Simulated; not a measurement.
# zincblende-structured LuSb

Method: PBE, scalar-relativistic; no spin polarisation; PAW, 420 eV, Γ-centred 10×10×10 mesh, 0.05 eV Gaussian smearing. The datasets are the program's generated set soft_2.

```yaml
crystal:
  lattice:
    - [0.00000, 3.42149, 3.42149]
    - [3.42149, 0.00000, 3.42149]
    - [3.42149, 3.42149, 0.00000]
  atoms:
    - { symbol: Lu, position: [0.00000, 0.00000, 0.00000] }
    - { symbol: Sb, position: [0.25000, 0.25000, 0.25000] }
```

This is a trial structure: such lanthanide and actinide compounds mostly take the rock-salt structure.

The cell above was scaled in volume, its shape and atoms being fixed by the lattice's symmetry. Energies are counted from the cell above.

The cell is relaxed to zero pressure at this level.

```
V (Å³/atom)  ΔE (meV/atom)  P (GPa)  gap on the mesh (eV)
      37.85           16.2      2.5                  1.50
      38.45            8.4      1.7                  1.52
      39.25            2.0      0.8                  1.55
      40.05            0.0      0.0                  1.57
      40.86            1.9     -0.7                  1.60
      41.66            7.3     -1.4                  1.62
      42.86           21.3     -2.3                  1.65
      44.06           41.5     -3.1                  1.67
```

**Question.** What do the points give for the equilibrium volume, the bulk modulus and its pressure derivative (third-order Birch–Murnaghan)?

**Answer.** V0 = 40.06 Å³/atom, B0 = 39 GPa, B0′ = 4.0.

B0·V0 = 39.0 GPa × 40.06 Å³ = 9.74 eV/atom sets the scale: near the minimum ΔE ≈ ½ B0 V0 x², with x = V/V0 − 1, and a pressure of 0.4 GPa squeezes the volume by about 1 %. At the ends of the curve: x = −5.5 % predicts 14.7 meV/atom and the run gives 16.2; x = +10.0 % predicts 48.7 meV/atom and the run gives 41.5. Compression costs more and expansion less than the parabola says, since the crystal stiffens as it shrinks; B0′ measures that.

Kohn–Sham gaps of semilocal functionals lie under measured ones, often by a third or more. Scalar-relativistic only: spin–orbit splittings of the heavy atoms' levels are missing.

Cost: 8 of the runs behind this (PBE single point; inputs of 2 atoms) took 4.2 to 31 s of wall time each (median 4.6 s), on 2 threads of Arm Neoverse V2. Launch command: `dft run input.yaml --threads 2 --pin off --max-ram 2662MiB --backend cpu --events-out ev --progress --plain --runs-dir out`. The hosts were shared, and the program was a development build.
